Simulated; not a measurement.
SrCl2, CdI2 type at its r2SCAN+rVV10 geometry, run at 2 levels of theory. Spin-unpolarised throughout. Whether this structure exists isn't addressed.

The r2SCAN0 input:
```yaml
crystal:
  lattice:
    - [4.4072490604, 0.0, 0.0]
    - [-2.2036245302, 3.8167896471, 0.0]
    - [0.0, 0.0, 5.5960679692]
  atoms:
    - { symbol: Sr, position: [0.0, 0.0, 0.0] }
    - { symbol: Cl, position: [0.3333333333, 0.6666666667, 0.2486948621] }
    - { symbol: Cl, position: [0.6666666667, 0.3333333333, 0.7513051379] }
kpoints:
  mp_grid: { grid: [6, 6, 4] }
  band_path:
    path:
      - [0.0, 0.0, 0.0]
      - [0.5, 0.0, 0.0]
      - [0.3333333333, 0.3333333333, 0.0]
      - [0.0, 0.0, 0.5]
      - [0.5, 0.0, 0.5]
      - [0.3333333333, 0.3333333333, 0.5]
    npoints: 1
hamiltonian:
  xc: r2scan0
scf:
  occupations: { method: fixed }
  n_extra_bands: 4
output:
  forces: true
  stress: true
  eigenvalues: true
```

Main results, then, where recorded, the levels near the gap in eV from the Fermi energy (columns number the bands from 0), one row a point of the path (Γ, M, K, A, L, H):
```
Crystal: 3 atoms, lattice volume = 94.134 Å³
Symmetry: 12 space group operations
Space group: P-3m1 (ITA 164)
```
```
Basis set: ecut = 500 eV, 2337 PW (Γ)
Bands: 16, of which v1, the nominal top of the filled ones, is band 12 counted from 1 (11 counted from 0)
k-points: 24 of 144
hybrid outer 1: dexx = +2.354e-3 eV, tail = 3.23e-6 eV
hybrid outer 2: dexx = +6.246e-8 eV, tail = 2.18e-9 eV, Δε = 6.44e-4 eV, ΔF = 4.98e-3 eV/Å
Free energy (F): -5729.965760 eV
Fermi energy:    0.324881 eV
--- Forces (eV/Å), atoms counted from 1 ---
  atom   1  Sr      0.00000      0.00000      0.00000
  atom   2  Cl      0.00000      0.00000    -0.04893
  atom   3  Cl      0.00000      0.00000      0.04893
--- Stress (GPa, compression-positive) ---
        0.410974       0.000000       0.000000
        0.000000       0.410974       0.000000
        0.000000       0.000000       0.438637
  P = ⅓ Tr σ = 0.4202 GPa (4.202 kbar)
```
```tsv
band_9	band_10	band_11	band_12	band_13	band_14
-0.489	-0.489	0.000	7.511	9.369	9.369
-1.050	-0.992	-0.852	7.863	9.558	10.478
-0.923	-0.923	-0.596	8.545	9.281	9.281
-1.028	-0.684	-0.684	9.055	9.055	9.158
-0.829	-0.596	-0.317	8.688	10.066	10.277
-1.092	-0.522	-0.522	9.805	9.805	10.043
```

r2SCAN0 gives a direct gap of 7.51 eV at Γ.

Hartree-Fock. Against the first input these blocks differ (the band path and keys that only write files left aside):
```yaml
hamiltonian:
  xc: hf
```

```
Basis set: ecut = 420 eV, 1825 PW (Γ)
Bands: 16, of which v1, the nominal top of the filled ones, is band 12 counted from 1 (11 counted from 0)
k-points: 24 of 144
hybrid outer 1: dexx = +2.794e-1 eV, tail = 1.36e-3 eV
hybrid outer 2: dexx = +9.948e-5 eV, tail = 8.91e-6 eV, Δε = 1.22e-2 eV, ΔF = 5.81e-3 eV/Å
hybrid outer 3: dexx = +8.426e-7 eV, tail = 9.28e-8 eV, Δε = 1.03e-3 eV, ΔF = 4.88e-4 eV/Å
hybrid outer 4: dexx = +8.562e-9 eV, tail = 3.38e-9 eV, Δε = 1.02e-4 eV, ΔF = 2.64e-5 eV/Å
Free energy (F): -5641.049645 eV
Fermi energy:    -2.347500 eV
--- Forces (eV/Å), atoms counted from 1 ---
  atom   1  Sr      0.00000      0.00000      0.00000
  atom   2  Cl      0.00000      0.00000      0.19409
  atom   3  Cl      0.00000      0.00000    -0.19409
--- Stress (GPa, compression-positive) ---
        4.083314       0.000000       0.000000
        0.000000       4.083314       0.000000
        0.000000       0.000000       3.147721
  P = ⅓ Tr σ = 3.7714 GPa (37.714 kbar)
```
```tsv
band_9	band_10	band_11	band_12	band_13	band_14
-0.542	-0.542	0.000	13.334	15.754	15.974
-1.194	-1.096	-0.977	13.918	15.837	16.494
-1.089	-1.089	-0.671	14.603	15.598	15.598
-1.201	-0.779	-0.779	15.248	15.379	15.524
-0.950	-0.671	-0.365	15.027	15.876	16.798
-1.250	-0.582	-0.582	16.341	16.341	16.674
```

With Hartree-Fock the gap is 13.33 eV and direct, at Γ. With the atoms held, the mean pressure is +3.8 GPa (compression positive). (The program warns that its thresholds are loose for a hybrid's stress.)

Totals of different functionals can't be compared.

Spin-orbit coupling is left out.

The meshes of the hybrids are coarse, so their gaps aren't converged to the digits shown.

Time and hardware: 5 timed runs behind this (inputs of 3 atoms) needed 3.6 s to 1.7 min of wall time each (median 22 s), on 2 threads of Arm Neoverse V1. Among them: r2SCAN+rVV10 relaxation, 22 s; r2SCAN0 single point, 1.7 min. Launch command: `dft run input.yaml --threads 2 --pin off --max-ram 2211MiB --backend cpu --events-out ev --progress --plain --runs-dir out`. The times give a sense of scale, and aren't a controlled comparison. The hosts were shared, and the program was a development build.
